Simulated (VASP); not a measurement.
# CdO (Pm-3m) in VASP: a series of runs

Runs on CdO. Level: LDA. Tasks: relaxation of cell and atoms.

All numbers are computed with VASP 6.6.1; they aren't measurements. Logs are shortened: lines on timing, memory, paths and dates and some standing lists are left out, and cuts for length are marked.

## Step 1: Starting point

It takes space group Pm-3m (No. 221, cubic). Conventional cell: a = 2.697 Å, b = 2.697 Å, c = 2.697 Å, α = 90.00°, β = 90.00°, γ = 90.00°. Cd (site symmetry m-3m) is surrounded by 8 O at 2.34 Å. Around O (site symmetry m-3m) lie 8 Cd at 2.34 Å.

The cell was built by a generator and needn't be a form met in nature.

## Step 2: Relaxation of cell and atoms, LDA, target pressure 45 GPa, at which the enthalpy is minimised

INCAR

```
ALGO = Normal
EDIFF = 1E-7
EDIFFG = -0.002
ENCUT = 520
IBRION = 2
ISIF = 3
ISMEAR = 0
LASPH = T
LCHARG = F
LREAL = F
LWAVE = F
NELM = 100
NSW = 80
PREC = Accurate
PSTRESS = 450.0
SIGMA = 0.1
```

KPOINTS

```
k-points
0
Gamma
  14 14 14
```

POSCAR

```
CdO                                     
1.0
    2.6965637795     -0.0000000000      0.0000000000
    0.0000000000      2.6965637795      0.0000000000
   -0.0000000000     -0.0000000000      2.6965637795
  Cd              O             
     1     1
Direct
     0.0000000000000000    0.0000000000000000    1.0000000000000000
     0.5000000000000000    0.5000000000000000    0.5000000000000000
```

Potentials or basis: VASP PAW LDA potentials, release 64 (Cd, O).

Command:

```sh
$ cat potpaw_LDA.64/Cd/POTCAR potpaw_LDA.64/O/POTCAR > POTCAR
$ mpirun -np 1 vasp_std > vasp.out
```

OUTCAR:

```text
EDIFF = 1E-7
   EDIFFG = -0.002
   ENCUT = 520
   IBRION = 2
   ISIF = 3
   ISMEAR = 0
   LASPH = T
   LREAL = F
   NELM = 100
   NSW = 80
   PREC = Accurate
   PSTRESS = 450.0

 ion  position               nearest neighbor table
   1  0.000  0.000  0.000-   2 2.34   2 2.34   2 2.34   2 2.34   2 2.34   2 2.34   2 2.34   2 2.34

   2  0.500  0.500  0.500-   1 2.34   1 2.34   1 2.34   1 2.34   1 2.34   1 2.34   1 2.34   1 2.34

  LATTYP: Found a simple cubic cell.
 ALAT       =     2.6965637795

  Lattice vectors:

 A1 = (   2.6965637795,   0.0000000000,   0.0000000000)
 A2 = (   0.0000000000,   2.6965637795,   0.0000000000)
 A3 = (   0.0000000000,   0.0000000000,   2.6965637795)

Analysis of symmetry for initial positions (statically):
=====================================================================
 Subroutine PRICEL returns:
 Original cell was already a primitive cell.

 Routine SETGRP: Setting up the symmetry group for a
 simple cubic supercell.

 Subroutine GETGRP returns: Found 48 space group operations
 (whereof 48 operations were pure point group operations)
 out of a pool of 48 trial point group operations.

The static configuration has the point symmetry O_h .

Analysis of symmetry for dynamics (positions and initial velocities):
=====================================================================
 Subroutine PRICEL returns:
 Original cell was already a primitive cell.

 Routine SETGRP: Setting up the symmetry group for a
 simple cubic supercell.

 Subroutine GETGRP returns: Found 48 space group operations
 (whereof 48 operations were pure point group operations)
 out of a pool of 48 trial point group operations.

The dynamic configuration has the point symmetry O_h .

 Subroutine INISYM returns: Found 48 space group operations
 (whereof 48 operations are pure point group operations),
 and found     1 'primitive' translations

----------------------------------------------------------------------------------------

                                     Primitive cell

  volume of cell :      19.6079

  direct lattice vectors                    reciprocal lattice vectors
     2.696563779  0.000000000  0.000000000     0.370842332  0.000000000  0.000000000
     0.000000000  2.696563779  0.000000000     0.000000000  0.370842332  0.000000000
     0.000000000  0.000000000  2.696563779     0.000000000  0.000000000  0.370842332

  length of vectors
     2.696563779  2.696563779  2.696563779     0.370842332  0.370842332  0.370842332

  position of ions in fractional coordinates (direct lattice)
     0.000000000  0.000000000  0.000000000
     0.500000000  0.500000000  0.500000000

  ion indices of the primitive-cell ions
   primitive index   ion index
                 1           1
                 2           2

----------------------------------------------------------------------------------------

 KPOINTS: k-points

Automatic generation of k-mesh.
 Grid dimensions read from file:
 generate k-points for:   14   14   14

 Generating k-lattice:

  Cartesian coordinates                     Fractional coordinates (reciprocal lattice)
     0.026488738  0.000000000  0.000000000     0.071428571  0.000000000  0.000000000
     0.000000000  0.026488738  0.000000000     0.000000000  0.071428571  0.000000000
     0.000000000  0.000000000  0.026488738     0.000000000  0.000000000  0.071428571

  Length of vectors
     0.026488738  0.026488738  0.026488738

  Shift w.r.t. Gamma in fractional coordinates (k-lattice)
     0.000000000  0.000000000  0.000000000

 Subroutine IBZKPT returns following result:
 ===========================================

 Found    120 irreducible k-points:

 Following reciprocal coordinates:
            Coordinates               Weight
  0.000000  0.000000  0.000000      1.000000
  0.071429  0.000000  0.000000      6.000000
  0.142857  0.000000  0.000000      6.000000
  0.214286  0.000000  0.000000      6.000000
  0.285714  0.000000  0.000000      6.000000
  0.357143  0.000000  0.000000      6.000000
[... 16 lines left out ...]
  0.285714  0.214286  0.000000     24.000000
  0.357143  0.214286  0.000000     24.000000
 [... further k-points ...]
   k-points           NKPTS =    120   k-points in BZ     NKDIM =    120   number of bands    NBANDS=     13
   number of dos      NEDOS =    301   number of ions     NIONS =      2
   total plane-waves  NPLWV =   8000
   dimension x,y,z NGX =    20 NGY =   20 NGZ =   20
   dimension x,y,z NGXF=    40 NGYF=   40 NGZF=   40
   ions per type =               1   1
   NGX,Y,Z   is equivalent  to a cutoff of  12.33, 12.33, 12.33 a.u.
   NGXF,Y,Z  is equivalent  to a cutoff of  24.66, 24.66, 24.66 a.u.
 SYSTEM =  unknown system
   PREC   = accura    normal or accurate (medium, high low for compatibility)
   ISTART =      0    job   : 0-new  1-cont  2-samecut
   ICHARG =      2    charge: 1-file 2-atom 10-const
   ISPIN  =      1    spin polarized calculation?
   LNONCOLLINEAR =      F non collinear calculations
   LSORBIT =      F    spin-orbit coupling
   LASPH  =      T    aspherical Exc in radial PAW
   ENCUT  =  520.0 eV  38.22 Ry    6.18 a.u.   5.01  5.01  5.01*2*pi/ulx,y,z
   NELM   =    100;   NELMIN=  2; NELMDL= -5     # of ELM steps
   EDIFF  = 0.1E-06   stopping-criterion for ELM
   LREAL  =      F    real-space projection
   EDIFFG = -.2E-02   stopping-criterion for IOM
   NSW    =     80    number of steps for IOM
   IBRION =      2    ionic relax: 0-MD 1-quasi-New 2-CG
   NFREE  =      1    steps in history (QN), initial steepest desc. (CG)
   ISIF   =      3    stress and relaxation
   ISYM   =      2    0-nonsym 1-usesym 2-fastsym
   POTIM  = 0.5000    time-step for ionic-motion
   TEBEG  =    0.0;   TEEND  =   0.0 temperature during run
   PSTRESS=  450.0 pullay stress
   NELECT =      18.0000    total number of electrons
   NUPDOWN=      -1.0000    fix difference up-down
   EMIN   =  10.00;   EMAX   =-10.00  energy-range for DOS
   EFERMI =   0.00;   METHOD = LEGACY
   ISMEAR =     0;   SIGMA  =   0.10  broadening in eV -4-tet -1-fermi 0-gaus
   EFERMI_NEDOS =   21; number of points for ismear=-14 and -15
   IALGO  =     38    algorithm
   IMIX   =      4    mixing-type and parameters
     AMIX     =   0.40;   BMIX     =  1.00
     AMIX_MAG =   1.60;   BMIX_MAG =  1.00
  volume/ion in A,a.u.               =       9.80        66.16
  Fermi-wavevector in a.u.,A,eV,Ry     =   1.591066  3.006680 34.443043  2.531492
  Thomas-Fermi vector in A             =   2.689664
   LORBIT       =      0    0 simple, 1 ext, 2 COOP (PROOUT), +10 PAW based schemes
   GGA     = CA    functional components
   LHFCALC =     F    Hartree Fock is set to
   AEXX    =    0.0000 exact exchange contribution
   IVDW    =     0    specifies the selected vdW correction
   LEPSILON=     F    determine dielectric tensor
   LRPA    =     F    only Hartree local field effects (RPA)
 conjugate gradient relaxation of ions
 non-spin polarized calculation
 Gauss-broadening in eV      SIGMA  =   0.10
  energy-cutoff  :      520.00
  volume of cell :       19.61
 maximum number of plane-waves:       552
   NGX = 11   NGY = 11   NGZ = 11

--------------------------------------- Ionic step        1  -------------------------------------------

 number of electron      17.9999984 magnetization

 Free energy of the ion-electron system (eV)
  ---------------------------------------------------
  ext. energy  EPLUGINS =         0.00000000
  ---------------------------------------------------
  free energy    TOTEN  =        -8.14339628 eV

  energy without entropy =       -8.14294277  energy(sigma->0) =       -8.14316953

------------------------ aborting loop because EDIFF is reached ----------------------------------------

  FORCE on cell =-STRESS in cart. coord.  units (eV):
  Direction    XX          YY          ZZ          XY          YZ          ZX
  --------------------------------------------------------------------------------------
  -------------------------------------------------------------------------------------
  Total        5.5172486      5.5172486      5.5172486     -0.0000000     -0.0000000      0.0000000
  in kB      450.8177903    450.8177903    450.8177903     -0.0000000     -0.0000000      0.0000000
  external PRESSURE =       0.8177903 kB  Pullay stress =     450.0000000 kB
[... 61 lines left out ...]
  enthalpy is  TOTEN    =        -2.6361520024 eV   P V=        5.5112297938

--------------------------------------- Ionic step        3  -------------------------------------------

 number of electron      17.9999984 magnetization

 Free energy of the ion-electron system (eV)
  ---------------------------------------------------
  ext. energy  EPLUGINS =         0.00000000
  ---------------------------------------------------
  free energy    TOTEN  =        -8.14463661 eV

  energy without entropy =       -8.14418124  energy(sigma->0) =       -8.14440892

 E-fermi :   4.8114     XC(G=0): -13.9674

 val. band max:        4.7572765632   @ k =   0.5000   0.0000   0.0000
 cond. band min:       4.8235323987   @ k =   0.0714   0.0000   0.0000
 fundamental gap:      0.0662558355
 Fermi energy:         4.8113766703

 k-point     1 :       0.0000    0.0000    0.0000
  band No.  band energies     occupation
      1     -14.1959      2.00000
      2      -4.5383      2.00000
      3      -4.5383      2.00000
      4      -1.8945      2.00000
      5      -1.8945      2.00000
      6      -1.8945      2.00000
      7       2.9618      2.00000
      8       2.9618      2.00000
      9       2.9618      2.00000
     10       4.1289      2.00000
     11      20.3068      0.00000
     12      20.3068      0.00000
     13      23.6510      0.00000
[... 353 lines left out ...]
 k-point    24 :       0.3571    0.2143    0.0000
  band No.  band energies     occupation
      1     -12.8608      2.00000
      2      -4.3601      2.00000
      3      -3.6029      2.00000
      4      -3.0115      2.00000
      5      -2.8282      2.00000
      6      -2.1707      2.00000
      7       0.0991      2.00000
      8       2.1836      2.00000
      9       4.3403      2.00000
     10       9.8978      0.00000
     11      14.2387      0.00000
     12      17.9676      0.00000
     13      21.4379      0.00000

 [... further k-points ...]
[... 5 lines left out ...]
  --------------------------------------------------------------------------------------
  -------------------------------------------------------------------------------------
  Total        5.5084674      5.5084674      5.5084674     -0.0000000      0.0000000     -0.0000000
  in kB      449.9990271    449.9990271    449.9990271     -0.0000000      0.0000000     -0.0000000
  external PRESSURE =      -0.0009729 kB  Pullay stress =     450.0000000 kB
[... 17 lines left out ...]
  FREE ENERGIE OF THE ION-ELECTRON SYSTEM (eV)
  ---------------------------------------------------
  free  energy   TOTEN  =        -8.1446366088 eV

  energy  without entropy=       -8.1441812408  energy(sigma->0) =       -8.14440892

  enthalpy is  TOTEN    =        -2.6361573189 eV   P V=        5.5084792899

 reached required accuracy - stopping structural energy minimisation
```

It took 14 s on 1 thread of Intel Xeon 6975P-C (Granite Rapids), shared host; peak memory 0.14 GiB.

Results:

```yaml
Free_energy: -8.1446 eV
Relaxed_volume: 9.81 Å³/atom
Relaxed_cell: a = 2.697 Å, b = 2.697 Å, c = 2.697 Å, α = 90.00°, β = 90.00°, γ = 90.00°
Space_group_after_relaxing_to_0.05_Å: Pm-3m (No. 221)
Energy_change_on_relaxing_the_enthalpy_is_what_falls: -0.6 meV/atom
Ionic_steps: 3
Pressure_after_relaxing: 45.0 GPa
Band_gap_on_the_k_mesh: none (metal or under the smearing width)
```

The path:
```tsv
step	energy change (eV)	largest force (eV/Å)	pressure (GPa)	volume (Å³)
1	0.0000	0.0000	45.08	19.61
2	-0.0040	0.0000	44.82	19.62
3	-0.0012	0.0000	45.00	19.61
```

Final structure:
```
Cd O
1.0
     2.69677    0.00000    0.00000
     0.00000    2.69677    0.00000
     0.00000    0.00000    2.69677
Cd O
1 1
Direct
  0.00000 0.00000 0.00000
  0.50000 0.50000 0.50000
```

Caveat: the cell is relaxed towards a set pressure, so the enthalpy falls and the energy may rise.

(Continued in part 2 of 4.)
